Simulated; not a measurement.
An input:

```yaml
crystal:
  lattice:
    - [-2.2111127505, 2.2111127505, 2.2111127505]
    - [2.2111127505, -2.2111127505, 2.2111127505]
    - [2.2111127505, 2.2111127505, -2.2111127505]
  atoms:
    - { symbol: Ca, position: [0.0, 0.0, 0.0] }
hamiltonian:
  xc: r2scan
  pseudopotentials:
    kind: paw
    paw:
      Ca: "pseudopotentials/Ca.paw"
basis:
  ecutwfc: 500
  fft_grid_basis: typed
kpoints:
  mp_grid: { grid: [16, 16, 16], shift: [0, 0, 0] }
magnetization:
  spin_polarized: false
scf:
  occupations: { method: fermi_dirac, width: 0.1 }
```

Terminal output

```
Engine: dft, x86_64-unknown-linux-gnu
Pseudopotentials: kind: paw
Pseudopotential: Ca, paw, valence charge 10, recommended cutoff 500 eV (meta_gga) 
Functional definition: r2SCAN
  parameter k0 = 0.174
  parameter k1 = 0.065
  parameter a1 = 4.9479
  exchange = r2scan_x(k0 = k0, k1 = k1, a1 = a1)
  correlation = r2scan_c
Crystal: 1 atoms, lattice volume = 43.241 Å³
Basis set: ecut = 500 eV, 1061 PW (Γ), exchange–correlation on 120×120×120 points (64 copies of the dense FFT grid, shifted against one another)
Bands: 9, of which v1, the nominal top of the filled ones, is band 5 counted from 1 (4 counted from 0)
Symmetry: 48 space group operations
Space group: Im-3m (ITA 229), of the structure as read, at distance tolerance 3.5e-5 Å
k-points: 145 of 4096
Non-local potential: Ca, projectors of the file, l = 0: 3, l = 1: 2, l = 2: 2
PAW form: soft (Blöchl's): semilocal exchange-correlation on the pseudo side does not see the compensation charge
PAW frozen core: Ca, regenerated for the run's functional (the file was generated under x = pbe(κ = 0.804, μ = 0.2195149727645171), c = pbe(β = 0.06672455060314922))
PAW one-centre angular grid: Ca, 302 points (default); XC on 160 Gauss nodes
Initial density: superposition of atomic densities (neutral atoms: chi_scale 0, normalization atom), corrected by the library's trained network
Initial wavefunctions: pseudopotential atomic-orbital guess
Functional: x = r2scan, c = r2scan; τ floored in thin density (d = 2e-4 eV/Å³)
SCF iter   1: F=—  HF=-1821.663969 eV  |F-HF|=—  |Δ(HF+E_count)|=         —  Δρ=4.64e-3  dr2=9.72e-3  dr2_τ=1.10e-3  ethr=1.77e-3  ⟨swp⟩=5.8  Hψ=10643  notcnv=0
SCF iter   2: F=—  HF=-1821.681647 eV  |F-HF|=—  |Δ(HF+E_count)|=   1.77e-2  Δρ=2.47e-3  dr2=3.52e-3  dr2_τ=6.10e-5  ethr=9.72e-5  ⟨swp⟩=3.0  Hψ=3606  notcnv=0
SCF iter   3: F=—  HF=-1821.681164 eV  |F-HF|=—  |Δ(HF+E_count)|=   4.83e-4  Δρ=6.35e-4  dr2=3.14e-4  dr2_τ=1.55e-5  ethr=3.52e-5  ⟨swp⟩=3.0  Hψ=2571  notcnv=0
SCF iter   4: F=—  HF=-1821.681187 eV  |F-HF|=—  |Δ(HF+E_count)|=   2.32e-5  Δρ=1.39e-4  dr2=5.19e-6  dr2_τ=1.24e-6  ethr=3.14e-6  ⟨swp⟩=2.4  Hψ=2069  notcnv=0
SCF iter   5: F=—  HF=-1821.681192 eV  |F-HF|=—  |Δ(HF+E_count)|=   4.61e-6  Δρ=2.19e-5  dr2=1.08e-7  dr2_τ=3.76e-8  ethr=5.19e-8  ⟨swp⟩=2.1  Hψ=2054  notcnv=0
SCF iter   6: F=-1821.681192 eV  HF=-1821.681192 eV  |F-HF|=4.91e-9  |Δ(HF+E_count)|=   4.00e-7  Δρ=3.61e-6  dr2=4.95e-9  dr2_τ=6.13e-10  ethr=1.00e-9  ⟨swp⟩=2.0  Hψ=2624  notcnv=0
SCF 1 converged in 6 iterations: F = -1821.681192 eV  dr2 = 4.95e-9
SCF converged after 6 iterations
Free energy (F): -1821.681192 eV
Harris-Foulkes:  -1821.681192 eV  (|F-HF|=4.91e-9)
Internal energy: -1821.637469 eV  (E = F + TS)
E sigma→0 (E₀):  -1821.659331 eV
Entropy (-TS):   -0.043723 eV (-43.723 meV/atom)
Fermi energy:    4.836084 eV
--- Per-component energies (eV) ---
  E_band       = -186.009809
  E_kinetic    = 274.893961
  E_local      = -853.605633  (includes V_loc(G=0)·N_el)
  E_nonlocal   = 63.122352
  E_hartree    = 285.125199
  E_xc         = -134.781970
  E_vxc        = -191.100757  (∫ρ·V_xc dr)
  E_paw        = -863.667324  (= ΣΔE_a)
  E_vpaw       = -61.142316  (= ΣTr[D̂ρ^β])
  E_aug_tail   = -0.000004  (compensation charges beyond the density's cutoff)
  E_vtau       = 11.573215  (kinetic-family band-sum trace: ∫τ·v_τ [+ j·A + Jᵃ·Aᵃ] dr)
  E_ewald      = -592.503384
  E_core_change = -0.220665  (= ΣΔE_core)
  E_smearing   = -0.043723  (= −TS)
  E_closure    = 0.000000  (closes the sum)
  Σ components = -1821.681192   (vs F -1821.681192, Δ=0.00e0)
```

Launched by

```sh
dft run input.yaml --threads 1 --pin off --max-ram 3584MiB --backend cpu --events-out ev --progress --plain --runs-dir out
```

On 1 thread of Intel(R) Xeon(R) Platinum 8259CL CPU @ 2.50GHz (Skylake/Cascade Lake) (shared host) this took about 6.8 s of wall time and 6.7 s of CPU time.
